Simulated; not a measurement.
Structure: Al₃SbP₂, ordered on the zincblende lattice (Imm2) with 6 atoms a cell, at its r2SCAN minimum. P has 4 Al at 2.38–2.41 Å; Al has 3 P at 2.38–2.41 Å and 1 Sb at 2.65 Å; Sb has 4 Al at 2.61–2.65 Å; Al has 2 P at 2.39 Å and 2 Sb at 2.61 Å.

Space group Imm2 (No. 44). a = 4.029 Å, b = 12.097 Å, c = 5.702 Å, α = 90.00°, β = 90.00°, γ = 90.00°
```csv
atom,site,symmetry,x,y,z
P,4d,m..,0.0000,0.3303,0.0008
Al,4d,m..,0.5000,0.3201,0.2320
Sb,2a,mm2,0.0000,0.0000,0.9970
Al,2b,mm2,0.5000,0.0000,0.2875
```

The questions ask for values computed with a plane-wave code on this geometry. The cell comes from a prototype generator: it can be a known phase or a hypothetical one. No magnetic order is allowed.

Given (8×8×8 mesh): With PBE the gap is 0.75 eV and direct, at X.

Q: How does the gap change from PBE to PBE+SOC (8×8×8)?

A: The PBE+SOC gap is direct at X: 0.75 eV. The gap differs by 0.00 eV from PBE's.

Q: Estimate the gap with r2SCAN on 8×8×8.

A: The r2SCAN gap is direct at X: 1.02 eV. The gap differs by +0.27 eV from PBE's.

Q: What does HSE06 give for the gap (4×4×4 mesh)?

A: The HSE06 gap is direct at X: 1.33 eV. The gap differs by +0.58 eV from PBE's.

Q: What do these levels agree on?

A: r2SCAN covers 46 % of the step from PBE to HSE06, while HSE06 needs about 9 times r2SCAN's rough cost (on a coarser mesh). Spin-orbit coupling moves the least or the direct gap by up to 0.01 eV, so it can be left out where a tenth of an eV counts. All these functionals give a gap of the same kind, direct.

Only the levels marked +SOC include spin-orbit coupling.

Time and hardware: 7 timed runs behind this (inputs of 6 atoms) took 4.7 to 61 s of wall time each (median 22 s), on 4 threads of AMD EPYC 9R45 (Zen 5). Of these: PBE band structure, 4.7 s; r2SCAN single point, 6.6 s; r2SCAN relaxation, 21 s; PBE relaxation, 24 s; HSE06 single point, 61 s. This isn't a like-for-like benchmark. The hosts were shared with other jobs. The program was a development build.
